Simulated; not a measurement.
## Li started in the widest void in zincblende BN, 65 atoms, charge 0

All numbers come from an electronic-structure code (PAW, plane waves, no spin–orbit coupling) at the single k point (¼, ¼, ¼) without its symmetry partners. The atoms were relaxed with PBEsol in a fixed cell; other functionals are single points on those atoms unless said otherwise. The valence top and gap of the host come from its small cell on a dense mesh, with the band extrema sought between the mesh points, lined up by the mean potential, PBEsol gap 4.30 eV, r²SCAN gap 5.01 eV.

Relaxed structure:

```yaml
crystal:
  lattice:
    - [7.21159, 0.00000, 0.00000]
    - [0.00000, 7.21159, 0.00000]
    - [0.00000, 0.00000, 7.21159]
  atoms:
    - { symbol: B, position: [0.00038, 0.99922, 0.99995] }
    - { symbol: B, position: [0.99886, 0.99747, 0.49994] }
    - { symbol: B, position: [0.99886, 0.49899, 0.99845] }
    - { symbol: B, position: [0.99955, 0.49992, 0.50129] }
    - { symbol: B, position: [0.50035, 0.99747, 0.99847] }
    - { symbol: B, position: [0.50111, 0.99838, 0.50069] }
    - { symbol: B, position: [0.50175, 0.49995, 0.99907] }
    - { symbol: B, position: [0.51216, 0.50765, 0.51177] }
    - { symbol: B, position: [0.24788, 0.24946, 0.99913] }
    - { symbol: B, position: [0.23703, 0.24216, 0.51179] }
    - { symbol: B, position: [0.24908, 0.75204, 0.99856] }
    - { symbol: B, position: [0.24837, 0.75120, 0.50078] }
    - { symbol: B, position: [0.75065, 0.25029, 0.99860] }
    - { symbol: B, position: [0.75002, 0.24955, 0.50123] }
    - { symbol: B, position: [0.74921, 0.75032, 0.99999] }
    - { symbol: B, position: [0.75076, 0.75209, 0.49994] }
    - { symbol: B, position: [0.24872, 0.99871, 0.24827] }
    - { symbol: B, position: [0.24932, 0.99772, 0.75048] }
    - { symbol: B, position: [0.23804, 0.50773, 0.23737] }
    - { symbol: B, position: [0.24817, 0.50035, 0.74991] }
    - { symbol: B, position: [0.75092, 0.99775, 0.24888] }
    - { symbol: B, position: [0.74947, 0.99963, 0.74902] }
    - { symbol: B, position: [0.75036, 0.50033, 0.24773] }
    - { symbol: B, position: [0.75104, 0.49943, 0.75057] }
    - { symbol: B, position: [0.99959, 0.24948, 0.24746] }
    - { symbol: B, position: [0.99896, 0.25028, 0.75020] }
    - { symbol: B, position: [0.99895, 0.75203, 0.24863] }
    - { symbol: B, position: [0.00041, 0.75031, 0.74876] }
    - { symbol: B, position: [0.51211, 0.24233, 0.23644] }
    - { symbol: B, position: [0.50168, 0.24952, 0.74959] }
    - { symbol: B, position: [0.50121, 0.75120, 0.24793] }
    - { symbol: B, position: [0.50037, 0.75211, 0.75028] }
    - { symbol: N, position: [0.12520, 0.12501, 0.12475] }
    - { symbol: N, position: [0.12145, 0.12145, 0.62872] }
    - { symbol: N, position: [0.12158, 0.62871, 0.12119] }
    - { symbol: N, position: [0.12516, 0.62524, 0.62490] }
    - { symbol: N, position: [0.62913, 0.12147, 0.12109] }
    - { symbol: N, position: [0.62528, 0.12509, 0.62484] }
    - { symbol: N, position: [0.62533, 0.62523, 0.12471] }
    - { symbol: N, position: [0.62889, 0.62876, 0.62842] }
    - { symbol: N, position: [0.37522, 0.37519, 0.12165] }
    - { symbol: N, position: [0.37521, 0.37538, 0.62789] }
    - { symbol: N, position: [0.37517, 0.87522, 0.12446] }
    - { symbol: N, position: [0.37515, 0.87523, 0.62524] }
    - { symbol: N, position: [0.87518, 0.37526, 0.12433] }
    - { symbol: N, position: [0.87513, 0.37528, 0.62536] }
    - { symbol: N, position: [0.87518, 0.87521, 0.12466] }
    - { symbol: N, position: [0.87508, 0.87525, 0.62504] }
    - { symbol: N, position: [0.37518, 0.12269, 0.37477] }
    - { symbol: N, position: [0.37532, 0.12478, 0.87486] }
    - { symbol: N, position: [0.37537, 0.62776, 0.37491] }
    - { symbol: N, position: [0.37530, 0.62584, 0.87488] }
    - { symbol: N, position: [0.87529, 0.12479, 0.37488] }
    - { symbol: N, position: [0.87531, 0.12529, 0.87488] }
    - { symbol: N, position: [0.87533, 0.62583, 0.37487] }
    - { symbol: N, position: [0.87527, 0.62536, 0.87485] }
    - { symbol: N, position: [0.12216, 0.37516, 0.37478] }
    - { symbol: N, position: [0.12473, 0.37527, 0.87474] }
    - { symbol: N, position: [0.12486, 0.87523, 0.37473] }
    - { symbol: N, position: [0.12510, 0.87520, 0.87476] }
    - { symbol: N, position: [0.62829, 0.37540, 0.37475] }
    - { symbol: N, position: [0.62582, 0.37526, 0.87470] }
    - { symbol: N, position: [0.62569, 0.87523, 0.37472] }
    - { symbol: N, position: [0.62547, 0.87525, 0.87464] }
    - { symbol: Li, position: [0.37493, 0.37449, 0.37472] }
```

Chemical potentials μ are those of reference phases of the elements at zero temperature by the same functional (the usual solids, diamond for C, grey Sn, and the molecules H2, N2, O2, F2, Cl2, Br2 and S8).

| functional | E(defect) − E(host) − Σ nμ + q·E_VBM (eV) | monopole (eV) | alignment (eV) | formation energy at E_F = VBM (eV) | moment (μB) | wall time, shared host |
| --- | --- | --- | --- | --- | --- | --- |
| PBEsol | 7.52 | 0.00 | 0.00 | 7.52 | 1.0 | 39 s on 7 threads of Neoverse-V2 (relaxation) |
| r²SCAN | 8.19 | 0.00 | 0.00 | 8.19 | 1.0 | 28 s on 7 threads of Neoverse-V2 |

All elements are taken at their own reference at once; growth conditions shift these energies, within the limits that competing phases set.

One k point and a cell of this size can leave errors of several tenths of an eV in such numbers.
